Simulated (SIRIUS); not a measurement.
# YN (P-6m2) in SIRIUS: further runs

Runs on YN. Level: PBE. Tasks: single point.

Everything below comes from runs of SIRIUS 7.10.0. Logs are shortened: lines on timing, memory, paths and dates and some standing lists are left out, and cuts for length are marked. The log counts tension as positive stress, the text compression.

### Step 1. Starting point

Symmetry: P-6m2, No. 187, hexagonal system. Conventional cell: a = 3.355 Å, b = 3.355 Å, c = 3.053 Å, α = 90.00°, β = 90.00°, γ = 120.00°. Y (site symmetry -6m2) has 6 N at 2.47 Å as nearest neighbours. Around N (site symmetry -6m2) lie 6 Y at 2.47 Å.

The cell was built by a generator and needn't be a form met in nature.

### Step 2. Single point, PBE

File sirius.json:

```json
{
  "control": {
    "processing_unit": "cpu",
    "verbosity": 2,
    "num_bands_to_print": 15,
    "print_forces": true,
    "print_stress": true
  },
  "parameters": {
    "electronic_structure_method": "pseudopotential",
    "xc_functionals": ["XC_GGA_X_PBE", "XC_GGA_C_PBE"],
    "gk_cutoff": 7.1,
    "pw_cutoff": 20.1,
    "ngridk": [8, 8, 8],
    "shiftk": [0, 0, 0],
    "smearing": "fermi_dirac",
    "smearing_width": 0.0018374661,
    "num_bands": 15,
    "num_mag_dims": 0,
    "num_dft_iter": 100,
    "energy_tol": 1e-08,
    "density_tol": 1e-06
  },
  "iterative_solver": {
    "type": "davidson",
    "min_tolerance": 1e-09,
    "tolerance_scale": [0.1, 0.25]
  },
  "mixer": {
    "type": "anderson",
    "beta": 0.7,
    "max_history": 8
  },
  "settings": {
    "tol_ne": 1e-10
  },
  "unit_cell": {
    "lattice_vectors": [
      [6.339823278246, 0.0, 0.0],
      [-3.169902190492, 5.49044807701, 0.0],
      [0.0, 0.0, 5.768804735168]
    ],
    "atom_coordinate_units": "lattice",
    "atom_types": ["Y", "N"],
    "atom_files": {
      "Y": "Y.json",
      "N": "N.json"
    },
    "atoms": {
      "Y": [
        [0.66667, 0.33333, 0.0]
      ],
      "N": [
        [0.33333, 0.66667, 0.5]
      ]
    }
  }
}
```

Potentials or basis: JTH 2.0 PBE (PAW).

Command:

```
$ upf_to_json Y.GGA_PBE-JTH.UPF
$ upf_to_json N.GGA_PBE-JTH.UPF
$ OMP_NUM_THREADS=1 sirius.scf --input=sirius.json --output=out.json --task=0
```

The log of the run:

```text
[info] SIRIUS version : 7.10.0
[info] number of MPI ranks           : 1
[info] MPI grid                      : 1 1
[info] maximum number of OMP threads : 1
[fft] FFT context for density and potential
[fft] =====================================
[fft]   comm size                             : 1
[fft]   plane wave cutoff                     : 20.1
[fft]   grid size                             : 45 45 40   total : 81000
[fft]   grid limits                           : -22 22   -22 22   -19 20
[fft]   number of G-vectors within the cutoff : 13774
[fft]   local number of G-vectors             : 13774
[fft]   number of G-shells                    : 7177
[fft] FFT context for coarse grid
[fft] =====================================
[fft]   comm size                             : 1
[fft]   plane wave cutoff                     : 14.2
[fft]   grid size                             : 32 32 30   total : 30720
[fft]   grid limits                           : -15 16   -15 16   -14 15
[fft]   number of G-vectors within the cutoff : 4853
[fft]   local number of G-vectors             : 4853
[fft]   number of G-shells                    : 2573
[unit cell] lattice vectors
[unit cell]   a1 :       6.3398232782      0.0000000000      0.0000000000
[unit cell]   a2 :      -3.1699021905      5.4904480770      0.0000000000
[unit cell]   a3 :       0.0000000000      0.0000000000      5.7688047352
[unit cell] reciprocal lattice vectors
[unit cell]   b1 :       0.9910663171      0.5721906929     -0.0000000000
[unit cell]   b2 :       0.0000000000      1.1443847968      0.0000000000
[unit cell]   b3 :       0.0000000000     -0.0000000000      1.0891658837
[unit cell] unit cell volume :       200.80326960 [a.u.^3]
[unit cell] 1/sqrt(omega)    :         0.07056911
[unit cell] MT volume        :         0.00000000 ( 0.00%)
[unit cell] IT volume        :       200.80326960 (100.00%)
[unit cell] number of atom types : 2
[unit cell] type id : 0 symbol :  Y mt_radius :  14.863943 num_atoms : 1
[unit cell] type id : 1 symbol :  N mt_radius :  14.940712 num_atoms : 1
[unit cell] total number of atoms : 2
[unit cell] number of symmetry classes : 2
[unit cell] number of PAW atoms : 2
[unit cell] PAW atoms : 0 1
[unit cell] atom id  type id  class id             position                      vector_field
[unit cell] ------------------------------------------------------------------------------------------
[unit cell]      0        0        0      0.66667   0.33333   0.00000      0.00000   0.00000   0.00000
[unit cell]      1        1        1      0.33333   0.66667   0.50000      0.00000   0.00000   0.00000
[unit cell] atom id         position (Cartesian, a.u.)
[unit cell] ---------------------------------------------
[unit cell]      0       3.169946    1.830131    0.000000
[unit cell]      1      -0.000025    3.660317    2.884402
[unit cell] class id : 0 atom id : 0
[unit cell] class id : 1 atom id : 1
[unit cell] minimum bond length:     4.660182
[unit cell] total number of pseudo wave-functions: 26
[sym] space group number   : 6
[sym] international symbol : Pm
[sym] Hall symbol          : P -2y
[sym] space group transformation matrix :
[sym]   0.0000 -1.0000  0.0000
[sym]   0.0000  0.0000  1.0000
[sym]  -1.0000  0.0000  0.0000
[sym] space group origin shift :
[sym]   0.0000  0.0000  0.0000
[sym] number of space group operations  : 2
[sym] number of magnetic group operations : 2
[sym] metric tensor error: 0.0000e+00
[sym] rotation matrix error: 3.6331e-17
[sym] symmetry operations
[... list of symmetry operations ...]
[atom type] label          : Y
[atom type] --------------------------------------------------------------------------------
[atom type] symbol         : Y
[atom type] name           :
[atom type] zn             : 11
[atom type] mass           : 0
[atom type] mt_radius      : 14.8639
[... 290 lines left out ...]
[find] +------------------------------+
[find] | SCF iteration  13 out of 100|
[find] +------------------------------+
[diagonalize] iterative solver tolerance (occupied, empty): 1e-09 1e-09
[diagonalize] average number of iterations: 1.05294
[diagonalize] Lowest band energies
[diagonalize] ik:    0   -1.081611   -0.333968   -0.333968   -0.324947   -0.034321    0.391960    0.391962    0.451742    0.456084    0.564433    0.664388    0.664398    0.705760    0.705762    0.931728
[diagonalize] ik:    1   -1.081021   -0.340184   -0.335138   -0.324284   -0.026941    0.371111    0.397815    0.448039    0.460374    0.597992    0.646778    0.666686    0.701719    0.711182    0.934074
[diagonalize] ik:    2   -1.079584   -0.354180   -0.337921   -0.322671   -0.010165    0.338657    0.411392    0.430696    0.475257    0.619658    0.667180    0.677005    0.692541    0.718382    0.934682
[diagonalize] ik:    3   -1.078131   -0.367032   -0.340648   -0.321039    0.005362    0.318412    0.415476    0.423862    0.472379    0.631441    0.684066    0.697006    0.718787    0.725556    0.933569
[diagonalize] ik:    4   -1.077525   -0.372082   -0.341761   -0.320357    0.011462    0.312432    0.409638    0.428600    0.465207    0.648378    0.680732    0.709789    0.717451    0.756626    0.892674
[diagonalize] ...
[diagonalize] ik:  165   -1.072339   -0.365930   -0.359123   -0.335419    0.000010    0.334843    0.360603    0.366749    0.549453    0.651776    0.717149    0.746989    0.764655    0.879263    0.921702
[diagonalize] ik:  166   -1.072340   -0.365951   -0.356799   -0.338038    0.000630    0.330262    0.339637    0.401577    0.542949    0.649073    0.716955    0.745056    0.755334    0.884798    0.921022
[diagonalize] ik:  167   -1.072341   -0.365972   -0.353538   -0.341594    0.001258    0.317353    0.344753    0.419309    0.536030    0.646001    0.715308    0.743065    0.749628    0.887770    0.919476
[diagonalize] ik:  168   -1.072340   -0.365951   -0.356800   -0.338038    0.000632    0.330259    0.339635    0.401573    0.542953    0.649072    0.716956    0.745061    0.755332    0.884791    0.921021
[diagonalize] ik:  169   -1.072339   -0.365930   -0.359123   -0.335418    0.000013    0.334839    0.360598    0.366746    0.549459    0.651775    0.717150    0.746996    0.764654    0.879251    0.921702
[find] Charges and magnetic moments
[find] --------------------------------------------------------------------------------
[find] total charge          : 16.000000
[find] Energy
[find] --------------------------------------------------------------------------------
[find] valence_eval_sum               :      -1.98525431
[find] <rho|V^{XC}>                   :     -10.56324266
[find] <rho|E^{XC}>                   :     -10.55010361
[find] <mag|B^{XC}>                   :       0.00000000
[find] <rho|V^{H}>                    :      14.18747458
[find] one-electron contribution      :      -3.49369534 (Ha),      -6.98739067 (Ry)
[find] hartree contribution           :       7.09373729
[find] xc contribution                :     -10.55010361
[find] ewald contribution             :     -42.19298316
[find] PAW contribution               :    -106.35827855
[find] smearing (-TS)                 :      -0.00002095
[find] SCF correction                 :      -0.00000017
[find] Total energy                   :    -155.50132352 (Ha),    -311.00264705 (Ry)
[find] Free energy (E-TS)             :    -155.50134447 (Ha),    -311.00268894 (Ry)
[find] band gap (eV)                  :       0.11814516
[find] Efermi                         :       0.45404866
[find] iteration : 13, RMS : 2.828915220584e-07, energy difference : 3.443574314588e-10
[find] Hartree energy of density residual : 3.396055170241e-14
[find] bands are converged : true
[find] iterative solver converged : true
[find] converged after 14 SCF iterations!
[find] Charges and magnetic moments
[find] --------------------------------------------------------------------------------
[find] total charge          : 16.000000
[find] Energy
[find] --------------------------------------------------------------------------------
[find] valence_eval_sum               :      -1.98525431
[find] <rho|V^{XC}>                   :     -10.56324266
[find] <rho|E^{XC}>                   :     -10.55010361
[find] <mag|B^{XC}>                   :       0.00000000
[find] <rho|V^{H}>                    :      14.18747458
[find] one-electron contribution      :      -3.49369534 (Ha),      -6.98739067 (Ry)
[find] hartree contribution           :       7.09373729
[find] xc contribution                :     -10.55010361
[find] ewald contribution             :     -42.19298316
[find] PAW contribution               :    -106.35827855
[find] smearing (-TS)                 :      -0.00002095
[find] SCF correction                 :      -0.00000017
[find] Total energy                   :    -155.50132352 (Ha),    -311.00264705 (Ry)
[find] Free energy (E-TS)             :    -155.50134447 (Ha),    -311.00268894 (Ry)
[find] band gap (eV)                  :       0.11814516
[find] Efermi                         :       0.45404866
[ground_state] === stress tensor components [kbar] ===
[ground_state] === stress_kin ===
[ground_state] -16357.889126   -0.014630    0.000000
[ground_state]    -0.014630-16357.909111    0.000000
[ground_state]     0.000000    0.000000-16426.668027
[ground_state] === stress_har ===
[ground_state] -2677.967270   -0.180969    0.000000
[ground_state]    -0.180969-2678.184347    0.000000
[ground_state]     0.000000    0.000000-5037.350920
[ground_state] === stress_ewald ===
[ground_state] 22015.999861   -0.345587    0.000000
[ground_state]    -0.34558722015.584210    0.000000
[ground_state]     0.000000    0.00000017788.139387
[ground_state] === stress_vloc ===
[ground_state]  2597.112044    0.541920    0.000000
[ground_state]     0.541920 2597.763556    0.000000
[ground_state]     0.000000    0.000000 9270.088608
[ground_state] === stress_xc ===
[ground_state]   186.394154   -0.001185    0.000000
[ground_state]    -0.001185  186.392744    0.000000
[ground_state]     0.000000    0.000000  175.575227
[ground_state] === stress_core ===
[ground_state]  4126.280832    0.000048    0.000000
[ground_state]     0.000048 4126.280928    0.000000
[ground_state]     0.000000    0.000000 4127.399846
[ground_state] === stress_nonloc ===
[ground_state] -10393.959682    0.003627    0.000000
[ground_state]     0.003627-10393.955072    0.000000
[ground_state]     0.000000    0.000000-10391.613882
[ground_state] === stress_us ===
[ground_state]   506.033948   -0.001134    0.000000
[ground_state]    -0.001134  506.032366    0.000000
[ground_state]     0.000000    0.000000  496.119202
[ground_state] === stress_us_nl ===
[ground_state] -9887.925735    0.002494    0.000000
[ground_state]     0.002494-9887.922706    0.000000
[ground_state]     0.000000    0.000000-9895.494680
[ground_state] === stress_total ===
[ground_state]     2.004760    0.002091    0.000000
[ground_state]     0.002091    2.005273    0.000000
[ground_state]     0.000000    0.000000    1.689441
[ground_state] ==== total Forces in Ha/bohr =====
[ground_state] atom:    0, force:      -0.0000019      0.0000010      0.0000000
[ground_state] atom:    1, force:       0.0000019     -0.0000010      0.0000000
[ground_state] ==== ultrasoft contribution from Qij =====
[ground_state] atom:    0, force:       0.0000048     -0.0000030      0.0000000
[ground_state] atom:    1, force:       0.0000000     -0.0000000      0.0000000
[ground_state] ==== non-local contribution from Beta-projector =====
[ground_state] atom:    0, force:      -0.0000036      0.0000026      0.0000000
[ground_state] atom:    1, force:       0.0000103     -0.0000057      0.0000000
[ground_state] ==== contribution from local potential =====
[ground_state] atom:    0, force:       0.0000526     -0.0000345      0.0000000
[ground_state] atom:    1, force:      -0.0000636      0.0000403      0.0000000
[ground_state] ==== contribution from core density =====
[ground_state] atom:    0, force:      -0.0000003      0.0000001      0.0000000
[ground_state] atom:    1, force:      -0.0000003      0.0000002      0.0000000
[ground_state] ==== Ewald forces from ions =====
[ground_state] atom:    0, force:      -0.0000555      0.0000358      0.0000000
[ground_state] atom:    1, force:       0.0000555     -0.0000358      0.0000000
[~DFT_ground_state] local op. applied: 110141
[~DFT_ground_state] evp. work count: 35233.1
[~DFT_ground_state] number of iterative solver steps: 8504
```

Wall time 87 s (1 thread of Arm Neoverse V1, shared host); peak memory 0.58 GiB.

Results:

| Quantity | Value |
| --- | --- |
| Free energy | -4231.4071 eV |
| Pressure | -0.2 GPa |
| Band gap on the k mesh | 0.12 eV |

### Step 3. Single point, PBE

Edit sirius.json of step 2 so:

```diff
@@ -11,4 +11,4 @@
     "xc_functionals": ["XC_GGA_X_PBE", "XC_GGA_C_PBE"],
-    "gk_cutoff": 7.1,
-    "pw_cutoff": 20.1,
+    "gk_cutoff": 9.2,
+    "pw_cutoff": 18.4,
     "ngridk": [8, 8, 8],
@@ -34,3 +34,4 @@
   "settings": {
-    "tol_ne": 1e-10
+    "tol_ne": 1e-10,
+    "pseudo_grid_cutoff": 6.5
   },
```

Potentials or basis: PseudoDojo 0.5 PBE stringent (scalar relativistic).

Command:

```
$ upf_to_json Y.upf
$ upf_to_json N.upf
$ OMP_NUM_THREADS=1 sirius.scf --input=sirius.json --output=out.json --task=0
```

The log of the run:

```text
[info] SIRIUS version : 7.10.0
[info] number of MPI ranks           : 1
[info] MPI grid                      : 1 1
[info] maximum number of OMP threads : 1
[fft] FFT context for density and potential
[fft] =====================================
[fft]   comm size                             : 1
[fft]   plane wave cutoff                     : 18.4
[fft]   grid size                             : 40 40 36   total : 57600
[fft]   grid limits                           : -19 20   -19 20   -17 18
[fft]   number of G-vectors within the cutoff : 10538
[fft]   local number of G-vectors             : 10538
[fft]   number of G-shells                    : 5510
[fft] FFT context for coarse grid
[fft] =====================================
[fft]   comm size                             : 1
[fft]   plane wave cutoff                     : 18.4
[fft]   grid size                             : 40 40 36   total : 57600
[fft]   grid limits                           : -19 20   -19 20   -17 18
[fft]   number of G-vectors within the cutoff : 10538
[fft]   local number of G-vectors             : 10538
[fft]   number of G-shells                    : 5510
[unit cell] lattice vectors
[unit cell]   a1 :       6.3398232782      0.0000000000      0.0000000000
[unit cell]   a2 :      -3.1699021905      5.4904480770      0.0000000000
[unit cell]   a3 :       0.0000000000      0.0000000000      5.7688047352
[unit cell] reciprocal lattice vectors
[unit cell]   b1 :       0.9910663171      0.5721906929     -0.0000000000
[unit cell]   b2 :       0.0000000000      1.1443847968      0.0000000000
[unit cell]   b3 :       0.0000000000     -0.0000000000      1.0891658837
[unit cell] unit cell volume :       200.80326960 [a.u.^3]
[unit cell] 1/sqrt(omega)    :         0.07056911
[unit cell] MT volume        :         0.00000000 ( 0.00%)
[unit cell] IT volume        :       200.80326960 (100.00%)
[unit cell] number of atom types : 2
[... 399 lines left out ...]
[ground_state]     0.538314 1994.171039    0.000000
[ground_state]     0.000000    0.000000 8635.857397
[ground_state] === stress_xc ===
[ground_state]  -656.996172   -0.001217    0.000000
[ground_state]    -0.001217 -656.997607    0.000000
[ground_state]     0.000000    0.000000 -667.854185
[ground_state] === stress_core ===
[ground_state]  5185.763769    0.000081    0.000000
[ground_state]     0.000081 5185.763877    0.000000
[ground_state]     0.000000    0.000000 5186.524495
[ground_state] === stress_nonloc ===
[ground_state] -7964.144703    0.003424    0.000000
[ground_state]     0.003424-7964.140284    0.000000
[ground_state]     0.000000    0.000000-7971.752493
[ground_state] === stress_us_nl ===
[ground_state] -7964.144703    0.003424    0.000000
[ground_state]     0.003424-7964.140284    0.000000
[ground_state]     0.000000    0.000000-7971.752493
[ground_state] === stress_total ===
[ground_state]     0.230049    0.002050    0.000000
[ground_state]     0.002050    0.230652    0.000000
[ground_state]     0.000000    0.000000   -0.223545
[ground_state] ==== total Forces in Ha/bohr =====
[ground_state] atom:    0, force:      -0.0000018      0.0000011      0.0000000
[ground_state] atom:    1, force:       0.0000019     -0.0000010      0.0000000
[ground_state] ==== ultrasoft contribution from Qij =====
[ground_state] atom:    0, force:       0.0000000      0.0000000      0.0000000
[ground_state] atom:    1, force:       0.0000000      0.0000000      0.0000000
[ground_state] ==== non-local contribution from Beta-projector =====
[ground_state] atom:    0, force:       0.0000004     -0.0000002      0.0000000
[ground_state] atom:    1, force:       0.0000074     -0.0000041      0.0000000
[ground_state] ==== contribution from local potential =====
[ground_state] atom:    0, force:       0.0000534     -0.0000347      0.0000000
[ground_state] atom:    1, force:      -0.0000605      0.0000386      0.0000000
[ground_state] ==== contribution from core density =====
[ground_state] atom:    0, force:      -0.0000002      0.0000001      0.0000000
[ground_state] atom:    1, force:      -0.0000005      0.0000003      0.0000000
[ground_state] ==== Ewald forces from ions =====
[ground_state] atom:    0, force:      -0.0000555      0.0000358      0.0000000
[ground_state] atom:    1, force:       0.0000555     -0.0000358      0.0000000
[~DFT_ground_state] local op. applied: 80498
[~DFT_ground_state] evp. work count: 22190.3
[~DFT_ground_state] number of iterative solver steps: 6684
```

Wall time 2.5 min (1 thread of Arm Neoverse V1, shared host); peak memory 0.77 GiB.

Results:

- Free energy: -1394.9650 eV
- Pressure: 0.0 GPa
- Band gap on the k mesh: 0.11 eV
